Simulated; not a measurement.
## CaZn3 on several prototypes: a ranking of structure types by relaxed energy, step by step

Computed with an electronic-structure code through its Python package.

Notebook, run cell by cell (the value of a cell's last expression is shown):

In [1]:
```python
import warnings

import dft as az
import numpy as np
import spglib
```

In [2]:
```python
def cu3au(a_site, b_site, a):
    return (
        az.Lattice.cubic(a)
        .space_group(221)
        .atom(a_site, [0, 0, 0])
        .atom(b_site, [0, 0.5, 0.5])
    )
```

In [3]:
```python
def reo3(first, second, a):
    return (
        az.Lattice.cubic(a)
        .space_group(221)
        .atom(first, [0, 0, 0])
        .atom(second, [0.5, 0, 0])
    )


def fe3al(A, B, a):
    return (
        az.Lattice.fcc(a)
        .space_group(225)
        .atom(A, [0, 0, 0])
        .atom(B, [0.5, 0.5, 0.5])
        .atom(B, [0.25, 0.25, 0.25])
        .primitive()
    )
```

In [4]:
```python
def solve(name, crystal, relax=True):
    calc = (
        crystal.calculation()
        .functional(az.Functional.LDA)
        .mixing("broyden", ndim=4, beta=0.4)
        .scf(tolerance=1e-09)
        .basis(500)
        .kpoints(spacing=0.39)
        .occupations("fermi_dirac", width=0.05)
        .stress()
        .band_table()
    )
    if relax:
        calc = calc.relax(force_tolerance=0.01, cell=True)
    return calc.run(threads=1, backend="cpu")
```

In [5]:
```python
def bulk_modulus(name, outcome, step=0.015):
    # B = -V dP/dV from the pressures of two uniformly scaled cells, atoms held at their fractions
    pressure = []
    for factor in (1 - step, 1.0, 1 + step):
        cell = az.Crystal(lattice=az.Lattice.of(outcome.lattice.cell_ang * factor ** (1 / 3)))
        for site in outcome.report["lattice"]["sites"]:
            cell = cell.atom(site["symbol"], site["position_frac"])
        pressure.append(np.trace(solve(name, cell, relax=False).report["stress_gpa"]) / 3)
    slope, bend = (pressure[0] - pressure[2]) / (2 * step), abs(pressure[0] + pressure[2] - 2 * pressure[1])
    # a jump of mesh or basis between the cells shows as a kink: no modulus then
    return float(slope) if bend < 12 * step**2 * abs(slope) + 0.15 and abs(pressure[1]) < 1.5 else float("nan")
```

In [6]:
```python
def volume_per_atom(outcome):
    return abs(np.linalg.det(outcome.lattice.cell_ang)) / len(outcome.lattice.sites)
```

In [7]:
```python
def space_group(outcome):
    sites = outcome.report["lattice"]["sites"]
    kinds = sorted({site["symbol"] for site in sites})
    cell = (outcome.lattice.cell_ang, [site["position_frac"] for site in sites], [kinds.index(site["symbol"]) for site in sites])
    return spglib.get_spacegroup(cell, symprec=0.01)

warnings.simplefilter("ignore", az.DeckWarning)
```

In [8]:
```python
phases = {}
phases["Cu3Au"] = cu3au("Ca", "Zn", 4.33)
phases["ReO3"] = reo3("Ca", "Zn", 4.73)
phases["Fe3Al"] = fe3al("Ca", "Zn", 6.88)
```

In [9]:
```python
done = {}
for name, crystal in phases.items():
    try:
        done[name] = solve(name, crystal)
    except az.NonConvergedError as error:
        print(name, "did not converge:", str(error)[:120])
```

In [10]:
```python
energy = {name: o.report["energy_sigma0_ev"] / len(o.lattice.sites) for name, o in done.items()}
lowest = min(energy.values())
rows = [(name, len(o.lattice.sites), 1000 * (energy[name] - lowest), volume_per_atom(o), space_group(o), bulk_modulus(name, o)) for name, o in done.items()]
rows.sort(key=lambda row: row[2])
print("     phase       atoms  dE (meV/atom)  V (A^3/atom)  space group     B (GPa)")
for row in rows:
    print(f"{str(row[0]):>10}  {row[1]:10d}  {row[2]:13.1f}  {row[3]:12.3f}  {str(row[4]):>11}  {row[5]:10.0f}")
print("order:", " < ".join(row[0] for row in rows))
```
```text
     phase       atoms  dE (meV/atom)  V (A^3/atom)  space group     B (GPa)
     Fe3Al           4            0.0        16.578  Fm-3m (225)          69
     Cu3Au           4          113.7        18.073  Pm-3m (221)          56
      ReO3           4         1295.5        50.053  Pm-3m (221)           5
order: Fe3Al < Cu3Au < ReO3
```

These settings explore the input space; cutoff and mesh may be short of convergence. For the metals among these phases the mesh is modest: differences between phases can be off by up to 40 meV an atom. The program warned that this SCF threshold is loose for forces or stresses. Pressure is positive in compression. The cells are built on prototypes, so most aren't the phase found in nature. Rows bear the name of their start, and a relaxation keeps or raises the symmetry. Differences under about 40 meV an atom lie within the error of mesh and functional. The script silences the warnings on its input, which a real study should read. The whole script took 80 s on 1 thread of Arm Neoverse V2 (shared host), peak memory 0.5 GiB.
